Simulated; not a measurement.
All numbers below come from DFT PBE, scalar-relativistic, plane waves, PAW. All cells share a 420 eV cutoff and Γ-centred k meshes spaced about 0.3 Å⁻¹ or finer (0.25 for metals, 2π included). Spin is collinear in cells that carry moments; the others ran without spin or lost their moments.

All energies are static (0 K, no zero-point motion).

Compare these two cells of Sc₇W, each relaxed at this level.

A. (parallel moments up to 0.3 μB)

Space group P-6m2 (No. 187). a = 3.197 Å, b = 3.197 Å, c = 20.700 Å, α = 90.00°, β = 90.00°, γ = 120.00°
| atom | site | symmetry | x | y | z |
| --- | --- | --- | --- | --- | --- |
| Sc | 2h | 3m. | 0.3333 | 0.6667 | 0.1100 |
| Sc | 2g | 3m. | 0.0000 | 0.0000 | 0.2430 |
| Sc | 2h | 3m. | 0.3333 | 0.6667 | 0.3710 |
| Sc | 1b | -6m2 | 0.0000 | 0.0000 | 0.5000 |
| W | 1a | -6m2 | 0.0000 | 0.0000 | 0.0000 |

B. (no moments)

Space group P-6m2 (No. 187). a = 6.448 Å, b = 6.448 Å, c = 4.990 Å, α = 90.00°, β = 90.00°, γ = 120.00°
```csv
atom,site,symmetry,x,y,z
Sc,3k,mm2,0.0034,0.5017,0.5000
Sc,3j,mm2,0.1593,0.3186,0.0000
Sc,1e,-6m2,0.6667,0.3333,0.0000
W,1b,-6m2,0.0000,0.0000,0.5000
```

Task: Which placement of the atoms is lower in energy, and by how much?

Result: B is lower, by 38 meV/atom. The two share one framework of sites and differ in which element sits where. A has space group P-6m2 (No. 187), 22.9 Å³/atom and no gap on its mesh; B has space group P-6m2 (No. 187), 22.5 Å³/atom and no gap. Counting all near atoms (those within 1.25 times the shortest distance at each site), A and B both have Sc 12, W 12. Their magnetic states differ too. Even the lower one lies +0.13 eV/atom against the reference forms of the elements (uncorrected), so neither is stable at this level. In A, Sc on a site of symmetry 3m is surrounded by 3 W at 2.93 Å and 9 Sc at 3.20–3.31 Å; around Sc on a second site of symmetry 3m lie 12 Sc at 3.20–3.31 Å; around W lie 6 Sc at 2.93 Å and 6 W at 3.20 Å; 2 more sites not described. In B, around Sc on a site of symmetry mm2 lie 10 Sc at 3.12–3.26 Å and 2 W at 3.22 Å; Sc on a second site of symmetry mm2 has 2 W at 3.06 Å and 10 Sc at 3.08–3.37 Å; W has 12 Sc at 3.06–3.22 Å; 1 more site not described. Both come from invented guesses. The lowest form computed isn't among them: it has space group P-3m1 (No. 164), 23.4 Å³/atom and lies 19 meV/atom below the best shown.

These runs have no spin–orbit coupling, which can matter for W. Another magnetic order may lie lower.

Timing: 10 of the runs behind this (PBE cell relaxation; inputs of 8 to 16 atoms) took 4.8 s to 13 min of wall time each (median 23 s), on one thread of Intel Xeon 6975P-C (Granite Rapids). Launch command: `dft run input.yaml --threads 1 --pin off --max-ram 2560MiB --backend cpu --events-out ev --progress --plain --runs-dir out`. The hosts were shared, and the program was a development build.
